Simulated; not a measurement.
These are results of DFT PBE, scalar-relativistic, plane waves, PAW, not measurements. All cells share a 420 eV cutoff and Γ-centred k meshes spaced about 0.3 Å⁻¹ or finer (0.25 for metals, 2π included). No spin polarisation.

These relaxed cells of Sc2Ta both derive from the bcc lattice, more or less distorted, and differ in how Sc and Ta are arranged on its sites.

Cell 1.

Space group P6/mmm (No. 191). a = 4.958 Å, b = 4.958 Å, c = 2.951 Å, α = 90.00°, β = 90.00°, γ = 120.00°
```csv
atom,site,symmetry,x,y,z
Sc,2c,-6m2,0.3333,0.6667,0.0000
Ta,1b,6/mmm,0.0000,0.0000,0.5000
```

Cell 2.

Space group P4/nmm:1 (No. 129). a = 3.440 Å, b = 3.440 Å, c = 11.510 Å, α = 90.00°, β = 90.00°, γ = 90.00°
```tsv
atom	site	symmetry	x	y	z
Sc	2c	4mm	0.0000	0.5000	0.5901
Sc	2c	4mm	0.0000	0.5000	0.2133
Ta	2c	4mm	0.0000	0.5000	0.9435
```

**Question.** Which ordering is lower in energy, and by how much?

**Answer.** Cell 2 (P4/nmm) is lower; cell 1 (P6/mmm) lies 80 meV/atom higher. Cell 2, 22.7 Å³/atom, no gap on its mesh: around Sc on its first site lie 12 Sc at 3.20–3.44 Å; Sc on its second site has 5 Ta at 3.03–3.11 Å and 8 Sc at 3.32–3.44 Å; Ta has 4 Ta at 2.76 Å, 5 Sc at 3.03–3.11 Å and 4 Ta at 3.44 Å. Cell 1, 20.9 Å³/atom, no gap on its mesh: Sc has 5 Sc at 2.86–2.95 Å and 6 Ta at 3.22 Å; around Ta lie 2 Ta at 2.95 Å and 12 Sc at 3.22 Å.

These runs have no spin–orbit coupling, which can matter for Ta. Trial moments fell under 0.15 μB along the way in P6/mmm and P4/nmm; another start might hold them. Cells relaxed within their symmetry can be saddle points. Other orderings may lie lower.

Wall-clock times with 3 to 6 atoms in the input, where recorded: PBE single point (2 runs), 24 to 75 s each; PBE cell relaxation (3 runs), 77 s to 4.7 min each. They ran on one thread of Intel Xeon at 2.5 GHz (Skylake/Cascade Lake). Launch command: `dft run input.yaml --threads 1 --pin off --max-ram 2560MiB --backend cpu --events-out ev --progress --plain --runs-dir out`. Each time covers all that its run computed. The hosts were shared, and the program was a development build.
